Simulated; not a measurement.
# Two states of Zr$_{6}$AlFe

```xyz
8
Lattice="7.9755 -0.0407 -0.1112 -4.0230 6.9940 0.1678 -0.0472 0.0549 3.4256" Properties=species:S:1:pos:R:3 pbc="T T T"
Zr   -2.0078    6.7620    1.8379
Zr    2.7293    5.0902    2.2908
Zr   -0.9694    2.1986    2.2333
Al    3.8095    1.8281    1.5947
Fe    3.7475    6.7878    0.2243
Zr    0.7172    6.7651    3.3546
Zr    1.5001    2.7664    0.0434
Zr   -2.4606    4.4674    0.2305
```

Single point with PBEsol. Cutoff 420 eV, PAW datasets, 3×3×5 (shifted by 0, 0.5, 0 steps) k mesh, fermi-dirac filling (width 0.1 eV).

State A: Fe5 up (collinear spin). State B: no moments (collinear spin).

Task: Which state is lower, and how do they differ?

Result: State A is lower by 3.6 meV an atom at zero smearing; in free energy at this smearing B lies +3.1 meV an atom from A. So small a gap isn't resolved on this mesh where a state is a metal.

```json
{"state": "A", "free energy (meV/atom)": "0.0", "largest moment in a small sphere (μB)": "1.25", "net moment (μB/cell)": "0.70", "gap on mesh (eV)": "metal", "pressure (GPa)": "-8.7", "largest force (eV/Å)": "2.41"}
{"state": "B", "free energy (meV/atom)": "3.1", "largest moment in a small sphere (μB)": "0.00", "net moment (μB/cell)": "0.00", "gap on mesh (eV)": "metal", "pressure (GPa)": "-9.1", "largest force (eV/Å)": "2.48"}
```

Origin: a cell with a point defect, so it need not be a known compound. Caveats: the k mesh is coarse if the cell is a metal; atoms or cell far from equilibrium; the input typed no starting moments.

Time and hardware: of two timed runs behind this (inputs of 8 atoms), the shorter took 2 min of wall time and the longer 3.5 min, on one thread (processor not recorded). The program was a development build.
